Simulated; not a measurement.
input.yaml

```yaml
crystal:
  lattice:
    - [2.5138607453, 0.0, 0.0]
    - [0.0, 2.5138607453, 0.0]
    - [0.0, 0.0, 2.5138607453]
  atoms:
    - { symbol: Rh, position: [0.0, 0.0, 0.0] }
hamiltonian:
  xc: r2scan
  pseudopotentials:
    kind: paw
    paw:
      Rh: "pseudopotentials/Rh.paw"
basis:
  ecutwfc: 500
  fft_grid_basis: typed
kpoints:
  mp_grid: { grid: [14, 14, 14], shift: [0, 0, 0] }
magnetization:
  spin_polarized: false
scf:
  occupations: { method: fermi_dirac, width: 0.1 }
  lower_state_search: "off"
output:
  stress: true
```

and its output:

```
Engine: dft, x86_64-unknown-linux-gnu
Pseudopotentials: kind: paw
Pseudopotential: Rh, paw, valence charge 17, recommended cutoff 500 eV (meta_gga) 
Functional definition: r2SCAN
  parameter k0 = 0.174
  parameter k1 = 0.065
  parameter a1 = 4.9479
  exchange = r2scan_x(k0 = k0, k1 = k1, a1 = a1)
  correlation = r2scan_c
Crystal: 1 atoms, lattice volume = 15.886 Å³
Basis set: ecut = 500 eV, 437 PW (Γ), exchange–correlation on 80×80×80 points (64 copies of the dense FFT grid, shifted against one another)
Bands: 13, of which v1, the nominal top of the filled ones, is band 9 counted from 1 (8 counted from 0)
Symmetry: 48 space group operations
Space group: Pm-3m (ITA 221), of the structure as read, at distance tolerance 2.5e-5 Å
k-points: 120 of 2744
Non-local potential: Rh, projectors of the file, l = 0: 3, l = 1: 2, l = 2: 2, l = 3: 1
PAW form: soft (Blöchl's): semilocal exchange-correlation on the pseudo side does not see the compensation charge
PAW frozen core: Rh, regenerated for the run's functional (the file was generated under x = pbe(κ = 0.804, μ = 0.2195149727645171), c = pbe(β = 0.06672455060314922))
PAW one-centre angular grid: Rh, 590 points (default); XC on 160 Gauss nodes
Initial density: superposition of atomic densities (neutral atoms: chi_scale 0, normalization atom), corrected by the library's trained network
Initial wavefunctions: pseudopotential atomic-orbital guess
Functional: x = r2scan, c = r2scan; τ floored in thin density (d = 2e-4 eV/Å³)
SCF iter   1: F=-6414.505452 eV  HF=-6414.496501 eV  |F-HF|=8.95e-3  |Δ(HF+E_count)|=         —  Δρ=1.31e-2  dr2=1.75e-2  dr2_τ=5.41e-3  ethr=1.77e-3  ⟨swp⟩=5.2  Hψ=9142  notcnv=0
SCF iter   2: F=-6414.507973 eV  HF=-6414.509485 eV  |F-HF|=1.51e-3  |Δ(HF+E_count)|=   1.30e-2  Δρ=8.51e-3  dr2=8.31e-3  dr2_τ=5.91e-4  ethr=1.03e-4  ⟨swp⟩=2.0  Hψ=3317  notcnv=0
SCF iter   3: F=-6414.509328 eV  HF=-6414.509589 eV  |F-HF|=2.61e-4  |Δ(HF+E_count)|=   1.04e-4  Δρ=1.83e-3  dr2=4.79e-4  dr2_τ=6.68e-5  ethr=4.89e-5  ⟨swp⟩=2.0  Hψ=3055  notcnv=0
SCF iter   4: F=-6414.509480 eV  HF=-6414.509534 eV  |F-HF|=5.34e-5  |Δ(HF+E_count)|=   5.52e-5  Δρ=6.57e-4  dr2=7.38e-5  dr2_τ=9.30e-6  ethr=2.82e-6  ⟨swp⟩=2.1  Hψ=2647  notcnv=0
SCF iter   5: F=-6414.509517 eV  HF=-6414.509517 eV  |F-HF|=5.19e-7  |Δ(HF+E_count)|=   1.64e-5  Δρ=1.33e-4  dr2=2.90e-6  dr2_τ=1.41e-7  ethr=4.34e-7  ⟨swp⟩=2.5  Hψ=2064  notcnv=0
SCF iter   6: F=-6414.509518 eV  HF=-6414.509518 eV  |F-HF|=1.76e-7  |Δ(HF+E_count)|=   7.65e-7  Δρ=4.72e-5  dr2=4.14e-7  dr2_τ=7.92e-9  ethr=1.71e-8  ⟨swp⟩=2.5  Hψ=2261  notcnv=0
SCF iter   7: F=-6414.509518 eV  HF=-6414.509518 eV  |F-HF|=2.95e-9  |Δ(HF+E_count)|=   3.66e-9  Δρ=7.11e-6  dr2=9.30e-9  dr2_τ=1.15e-10  ethr=5.88e-10  ⟨swp⟩=4.0  Hψ=4916  notcnv=0
SCF 1 converged in 7 iterations: F = -6414.509518 eV  dr2 = 9.30e-9
SCF converged after 7 iterations
Free energy (F): -6414.509518 eV
Harris-Foulkes:  -6414.509518 eV  (|F-HF|=2.95e-9)
Internal energy: -6414.459326 eV  (E = F + TS)
E sigma→0 (E₀):  -6414.484422 eV
Entropy (-TS):   -0.050192 eV (-50.192 meV/atom)
Fermi energy:    18.547264 eV
--- Per-component energies (eV) ---
  E_band       = -157.860778
  E_kinetic    = 573.873290
  E_local      = -1831.280132  (includes V_loc(G=0)·N_el)
  E_nonlocal   = 358.527549
  E_hartree    = 654.739725
  E_xc         = -215.899928
  E_vxc        = -312.690495  (∫ρ·V_xc dr)
  E_paw        = -3605.589778  (= ΣΔE_a)
  E_vpaw       = -276.930926  (= ΣTr[D̂ρ^β])
  E_aug_tail   = 0.000640  (compensation charges beyond the density's cutoff)
  E_vtau       = 21.164309  (kinetic-family band-sum trace: ∫τ·v_τ [+ j·A + Jᵃ·Aᵃ] dr)
  E_ewald      = -2348.460732
  E_core_change = -0.369959  (= ΣΔE_core)
  E_smearing   = -0.050192  (= −TS)
  E_closure    = 0.000000  (closes the sum)
  Σ components = -6414.509518   (vs F -6414.509518, Δ=0.00e0)
--- Stress (GPa, compression-positive) ---
       -0.158677       0.000000       0.000000
       -0.000000      -0.158677       0.000000
        0.000000       0.000000      -0.158677
  P = ⅓ Tr σ = -0.1587 GPa (-1.587 kbar)
```

Launched by

```sh
dft run input.yaml --threads 1 --pin off --max-ram 3584MiB --backend cpu --events-out ev --progress --plain --runs-dir out
```

On 1 thread of Intel(R) Xeon(R) Platinum 8259CL CPU @ 2.50GHz (Skylake/Cascade Lake) (shared host) this took about 5.2 s of wall time and 5.1 s of CPU time.
